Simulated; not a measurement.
Steps from a short run of molecular dynamics on a 1×1×1 supercell (3 atoms) of PtS₂ (3R-MoS2 type), relaxed with r2SCAN+rVV10; forces from PBEsol in a PAW code, 4×4×4 mesh, Fermi-Dirac smearing of 0.086 eV, constant energy and volume (NVE), started at 1000 K. Classical nuclei, no spin polarisation; a few dozen steps show the first response, not equilibrium. The structure comes from a prototype and may be hypothetical.

Cell vectors in Å:
```
 1.7391  1.0041  5.0959
-1.7391  1.0041  5.0959
 0.0000 -2.0082  5.0959
```

Question: At 54 fs positions (Å), velocities (Å/fs) and forces (eV/Å) are
```
Pt -0.0107 -0.1077 -0.0546    0.0005 -0.0018 -0.0001    0.5822  0.3573  0.0731
S  -0.0070  0.5485  6.6335   -0.0007  0.0110  0.0005   -0.0690  0.0313 -0.2575
S   0.0724  0.1068  3.6863   -0.0025  0.0000  0.0001   -0.5132 -0.3886  0.1844
```
Where are the atoms one step (3 fs) later, and what forces do they feel?

Answer:
```
Pt -0.0091 -0.1130 -0.0549    0.4985  0.3793  0.0403
S  -0.0091  0.5815  6.6346   -0.0483  0.0170 -0.2550
S   0.0643  0.1061  3.6868   -0.4502 -0.3963  0.2147
```
The temperature goes from 957.2 to 972.0 K.

Question: At 60 fs positions (Å), velocities (Å/fs) and forces (eV/Å) are
```
Pt -0.0072 -0.1182 -0.0551    0.0007 -0.0017 -0.0001    0.4005  0.3831  0.0037
S  -0.0113  0.6145  6.6351   -0.0007  0.0110  0.0000   -0.0243  0.0174 -0.2506
S   0.0549  0.1044  3.6880   -0.0033 -0.0008  0.0005   -0.3762 -0.4005  0.2468
```
Where are the atoms one step (3 fs) later, and what forces do they feel?

Answer:
```
Pt -0.0051 -0.1231 -0.0554    0.2920  0.3676 -0.0341
S  -0.0135  0.6476  6.6348    0.0026  0.0355 -0.2444
S   0.0446  0.1016  3.6898   -0.2945 -0.4031  0.2784
```
The temperature goes from 988.2 to 1007.1 K.

Question: At 78 fs the positions in Å are
```
Pt   0.006  -0.146  -0.057
S   -0.023   0.817   6.624
S   -0.014   0.071   3.711
```
What are the forces, and how far does the free energy (smearing included) lie above that of step 0, with the atoms on their sites?

Answer: -16.0 meV an atom; forces in eV/Å:
```
Pt  -0.316   0.114  -0.076
S    0.166   0.322  -0.245
S    0.150  -0.436   0.321
```

Question: At 84 fs positions (Å), velocities (Å/fs) and forces (eV/Å) are
```
Pt  0.0100 -0.1545 -0.0581    0.0006 -0.0014 -0.0002   -0.5547 -0.0592 -0.0117
S  -0.0241  0.8895  6.6152    0.0000  0.0125 -0.0017    0.2197  0.5259 -0.2813
S  -0.0370  0.0505  3.7258   -0.0035 -0.0038  0.0027    0.3350 -0.4667  0.2930
```
Where are the atoms one step (3 fs) later, and what forces do they feel?

Answer:
```
Pt  0.0116 -0.1588 -0.0586   -0.6846 -0.1459  0.0393
S  -0.0239  0.9278  6.6097    0.2486  0.6406 -0.3057
S  -0.0470  0.0384  3.7344    0.4361 -0.4947  0.2664
```
The temperature goes from 1339.0 to 1446.8 K.

Question: At 90 fs the positions in Å are
```
Pt   0.013  -0.163  -0.059
S   -0.023   0.968   6.603
S   -0.056   0.025   3.744
```
What are the forces, and how far does the free energy (smearing included) lie above that of step 0, with the atoms on their sites?

Answer: -50.0 meV an atom; forces in eV/Å:
```
Pt  -0.821  -0.227   0.100
S    0.279   0.768  -0.329
S    0.543  -0.541   0.228
```

Question: At 102 fs positions (Å), velocities (Å/fs) and forces (eV/Å) are
```
Pt  0.0140 -0.1819 -0.0601   -0.0002 -0.0017  0.0000   -1.0895 -0.4471  0.4932
S  -0.0114  1.1516  6.5681    0.0015  0.0172 -0.0037    0.2418  1.1028 -0.4631
S  -0.0738 -0.0447  3.7854   -0.0001 -0.0070  0.0036    0.8477 -0.6556 -0.0302
```
Where are the atoms one step (3 fs) later, and what forces do they feel?

Answer:
```
Pt  0.0131 -0.1870 -0.0600   -1.0413 -0.5360  0.6115
S  -0.0067  1.2046  6.5564    0.1885  1.1738 -0.5144
S  -0.0729 -0.0665  3.7961    0.8528 -0.6378 -0.0971
```
The temperature goes from 2503.7 to 2832.1 K.

Time and hardware: the PBEsol dynamics run behind this (3 atoms in its input) took 25 s (wall time) on 4 threads of Arm Neoverse V1, with a peak memory of 0.38 GiB. The command was `dft run input.yaml --threads 4 --pin off --max-ram 3686MiB --backend cpu --events-out ev --progress --plain --runs-dir out`. The host was shared with other jobs. The program was a development build.
